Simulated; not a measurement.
Input

```yaml
crystal:
  lattice:
    - [0.0, 2.0556305681, 2.0556305681]
    - [2.0556305681, 0.0, 2.0556305681]
    - [2.0556305681, 2.0556305681, 0.0]
  atoms:
    - { symbol: Al, position: [0.0, 0.0, 0.0] }
hamiltonian:
  xc: b3lyp
  pseudopotentials:
    kind: paw
    paw:
      Al: "pseudopotentials/Al.paw"
basis:
  ecutwfc: 420
  fft_grid_basis: typed
kpoints:
  mp_grid: { grid: [7, 7, 7], shift: [0, 0, 0] }
magnetization:
  spin_polarized: false
scf:
  occupations: { method: fermi_dirac, width: 0.1 }
```

Terminal output

```
Engine: dft, x86_64-unknown-linux-gnu
Pseudopotentials: kind: paw
Pseudopotential: Al, paw, valence charge 3, recommended cutoff 420 eV (normal) 
Functional definition: B3LYP
  parameter a0 = 0.2
  parameter ax = 0.72
  parameter ac = 0.81
  exchange = (1 - a0 - ax)*slater_x + ax*b88_x + a0*exact_x
  correlation = (1 - ac)*vwn_rpa_c + ac*lyp_c
Crystal: 1 atoms, lattice volume = 17.373 Å³
Basis set: ecut = 420 eV, 331 PW (Γ), exchange–correlation on 40×40×40 points (8 copies of the dense FFT grid, shifted against one another)
Bands: 6, of which v1, the nominal top of the filled ones, is band 2 counted from 1 (1 counted from 0)
Symmetry: 48 space group operations
Space group: Fm-3m (ITA 225), of the structure as read, at distance tolerance 2.6e-5 Å
k-points: 20 of 343
Non-local potential: Al, projectors of the file, l = 0: 2, l = 1: 2, l = 2: 1
PAW form: soft (Blöchl's): semilocal exchange-correlation on the pseudo side does not see the compensation charge
PAW frozen core: Al, regenerated for the run's functional, and the local potential with it (the file was generated under x = pbe(κ = 0.804, μ = 0.2195149727645171), c = pbe(β = 0.06672455060314922))
PAW one-centre angular grid: Al, 110 points (default); XC on 64 Gauss nodes
Initial density: superposition of atomic densities (neutral atoms: chi_scale 0, normalization atom), corrected by the library's trained network
Initial wavefunctions: pseudopotential atomic-orbital guess
Functional: x = 0.1 slater + 0.9 b88, c = 0.19 vwn_rpa + 0.81 lyp, warm-up for x = 0.08 slater + 0.72 b88 + 0.2 exact, c = 0.19 vwn_rpa + 0.81 lyp
SCF iter   1: F=—  HF=-540.281935 eV  |F-HF|=—  |Δ(HF+E_count)|=         —  Δρ=4.32e-3  dr2=3.82e-3  ethr=1.77e-3  ⟨swp⟩=6.3  Hψ=607  notcnv=0
SCF iter   2: F=—  HF=-540.281533 eV  |F-HF|=—  |Δ(HF+E_count)|=   4.03e-4  Δρ=2.11e-3  dr2=9.05e-4  ethr=1.27e-4  ⟨swp⟩=2.5  Hψ=172  notcnv=0  defer=2
iter 3 solved again at ethr=2.41e-8 eV; its pass at ethr=3.02e-5 eV (dr2=7.24e-7 eV) is discarded
SCF iter   3: F=—  HF=-540.281475 eV  |F-HF|=—  |Δ(HF+E_count)|=   5.78e-5  Δρ=8.97e-5  dr2=1.34e-6  ethr=2.41e-8  ⟨swp⟩=4.8  Hψ=392  notcnv=0  defer=1
eigensolver tolerance schedule calibrated: the retry pair's looser diagonalisation under-reported the residual by θ = 0.46 (0.15/decade); ethr = c·dr2/N_el runs at the constant in force after the calibration composes with the one it found (an armed cap, an earlier calibration), c = 4.5e-2
SCF iter   4: F=—  HF=-540.281476 eV  |F-HF|=—  |Δ(HF+E_count)|=   8.91e-7  Δρ=4.20e-6  dr2=2.87e-9  ethr=2.02e-8  ⟨swp⟩=3.0  Hψ=182  notcnv=0  defer=1
SCF iter   5: F=-540.281476 eV  HF=-540.281476 eV  |F-HF|=3.00e-11  |Δ(HF+E_count)|=   1.56e-9  Δρ=3.14e-7  dr2=6.68e-12  ethr=4.31e-11  ⟨swp⟩=3.5  Hψ=193  notcnv=0  defer=1
SCF 1 converged in 5 iterations: F = -540.281476 eV  dr2 = 6.68e-12
Initial density: handed on by an earlier stage of this run
Initial wavefunctions: those handed on with the density
Functional: x = 0.08 slater + 0.72 b88 + 0.2 exact, c = 0.19 vwn_rpa + 0.81 lyp
Frozen-core exchange: fock
iter 1 solved again at ethr=7.30e-6 eV; its pass at ethr=1.00e-1 eV (dr2=4.86e-4 eV) is discarded
SCF iter   1: F=—  HF=-540.970967 eV  |F-HF|=—  |Δ(HF+E_count)|=         —  Δρ=1.72e-3  dr2=9.98e-4  ethr=7.30e-6  ⟨swp⟩=5.0  Hψ=697  notcnv=0
SCF iter   2: F=—  HF=-540.971888 eV  |F-HF|=—  |Δ(HF+E_count)|=   9.20e-4  Δρ=1.16e-3  dr2=4.17e-4  ethr=7.30e-6  ⟨swp⟩=2.0  Hψ=151  notcnv=0
SCF iter   3: F=—  HF=-540.972445 eV  |F-HF|=—  |Δ(HF+E_count)|=   5.57e-4  Δρ=2.37e-4  dr2=1.27e-5  ethr=3.57e-6  ⟨swp⟩=3.0  Hψ=181  notcnv=0
SCF iter   4: F=-540.972446 eV  HF=-540.972446 eV  |F-HF|=1.41e-7  |Δ(HF+E_count)|=   8.42e-7  Δρ=6.51e-5  dr2=1.02e-6  ethr=1.68e-7  ⟨swp⟩=2.5  Hψ=167  notcnv=0  defer=2
SCF 2 stopped early in 4 iterations: F = -540.972446 eV  dr2 = 1.02e-6
hybrid outer 1: dexx = +3.771e-3 eV, tail = 2.26e-6 eV
Frozen-core exchange: fock
SCF iter   1: F=—  HF=-540.972450 eV  |F-HF|=—  |Δ(HF+E_count)|=         —  Δρ=1.69e-6  dr2=6.45e-8  ethr=3.77e-7  ⟨swp⟩=5.2  Hψ=423  notcnv=0
SCF iter   2: F=-540.972450 eV  HF=-540.972450 eV  |F-HF|=1.19e-9  |Δ(HF+E_count)|=   2.30e-7  Δρ=4.82e-6  dr2=1.36e-8  ethr=5.40e-12  ⟨swp⟩=4.9  Hψ=319  notcnv=0  defer=2
SCF 3 converged in 2 iterations: F = -540.972450 eV  dr2 = 1.36e-8
hybrid outer 2: dexx = +3.090e-7 eV, tail = 2.75e-8 eV, Δε = 3.70e-3 eV (about 6.14e-4 eV left of the loop's levels)
hybrid SCF converged: 2 outer / 6 inner (+5 warm-up), last move |dexx| = 3.09e-7 eV, tail = 2.75e-8 eV
Stability not checked: this state was not tested for a lower state beside it, because the functional holds exact exchange (a hybrid, or Hartree-Fock), whose exchange loop this test does not read (fock_operator; see scf.lower_state_search)
Free energy (F): -540.972450 eV
Frozen-core exchange: fock
Harris-Foulkes:  -540.972450 eV  (|F-HF|=1.19e-9)
Internal energy: -540.965173 eV  (E = F + TS)
E sigma→0 (E₀):  -540.968812 eV
Entropy (-TS):   -0.007277 eV (-7.277 meV/atom)
Fermi energy:    7.813780 eV
--- Per-component energies (eV) ---
  E_band       = 7.799986
  E_kinetic    = 22.118235
  E_local      = 8.686711  (includes V_loc(G=0)·N_el)
  E_nonlocal   = 10.567166
  E_hartree    = 0.119872
  E_xc         = -31.885892
  E_vxc        = -22.736848  (∫ρ·V_xc dr)
  E_exx        = -3.583107  (= α·E_x^exact, valence–valence)
  E_paw        = -474.705064  (= ΣΔE_a)
  E_vpaw       = -3.908815  (= ΣTr[D̂ρ^β])
  E_aug_tail   = -0.000003  (compensation charges beyond the density's cutoff)
  E_ewald      = -72.262923
  E_core_change = -0.020167  (= ΣΔE_core)
  E_smearing   = -0.007277  (= −TS)
  E_closure    = -0.000000  (closes the sum)
  Σ components = -540.972450   (vs F -540.972450, Δ=-1.14e-13)
--- Band table (eV; the first three rows and the last of 20) ---
  k-point 0: bands = ["-4.6453", "20.9301", "20.9301", "20.9301"]
  k-point 1: bands = ["-4.0512", "15.8851", "19.7759", "19.7759"]
  k-point 2: bands = ["-2.3044", "10.1950", "19.0506", "19.0506"]
  k-point 19: bands = ["5.4458", "6.1226", "8.1307", "11.3773"]
  guard bands above this table: 2 of the run's 6 bands. The solve was not asked for them (output.publish_guard_bands: true or output.eigenvalues: true publishes all)
```

Cost: the run behind this took 2.4 s of wall time on 4 threads (processor not recorded). The program was a development build.
